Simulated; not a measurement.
This trial cell of WSeS was written down by chemical analogy (P-3m1, No. 164). Its size is a guess.

```yaml
crystal:
  lattice:
    - [3.22000, 0.00000, 0.00000]
    - [-1.61000, 2.78860, 0.00000]
    - [0.00000, 0.00000, 13.80000]
  atoms:
    - { symbol: W, position: [0.33333, 0.66667, 0.25000] }
    - { symbol: W, position: [0.66667, 0.33333, 0.75000] }
    - { symbol: Se, position: [0.66667, 0.33333, 0.37300] }
    - { symbol: Se, position: [0.33333, 0.66667, 0.62700] }
    - { symbol: S, position: [0.66667, 0.33333, 0.13900] }
    - { symbol: S, position: [0.33333, 0.66667, 0.86100] }
```

Computed with DFT PBE, scalar-relativistic, plane waves, PAW. Cutoff 420 eV, Gaussian smearing, Γ-centred meshes. Cell and atoms relax first on a coarse mesh, the cell is then made exact in the group found at 0.06 to 0.08 Å, and last on a converged mesh; the steps can't lower the symmetry of their start. No spin polarisation.

A guess keeps its type if space group and coordination stay and the shape of the cell changes little (axis ratios within about 15 %, angles within 6°); the volume may change.

Q: Will the relaxed cell still be of the starting type?

A: It keeps its type. The symmetry stays P-3m1 (No. 164). The volume per atom grows by 11.2 %, from 20.7 to 23.0 Å³. The shortest distance goes from 2.41 Å (W–S) to 2.43 Å (W–S). The ratio c/a of the conventional cell changes by a factor of 1.08. Counting neighbours within 15 % of an atom's shortest distance, the start has S 3, Se 3, W 6 and the end S 3, Se 3, W 6.

Energies over the elements count from the elements' standard structures at the same level, with no fitted energy shifts.

Q: At what energy does it end?

A: −0.687 eV/atom. It lies below the elements, which doesn't yet make it stable against other compounds or structures.

The last run used a 12×12×2 mesh (in the run's order of axes) for its 6-atom cell and Gaussian smearing of 0.02 eV. No dispersion correction is applied, so the spacing and binding between layers, chains or molecules are poorly described. Spin–orbit coupling, which can matter for W, is left out. The reference forms of S and Se are held partly by dispersion forces, which this level lacks. A structure relaxed within its symmetry needn't be a true minimum.

Of two of the runs behind this (PBE cell relaxation; inputs of 6 atoms), the shorter took 9.8 s of wall time and the longer 2.4 min, on one thread of Arm Neoverse V2. Launch command: `dft run input.yaml --threads 1 --pin off --max-ram 2560MiB --backend cpu --events-out ev --progress --plain --runs-dir out`. The hosts were shared with other jobs. The program was a development build.
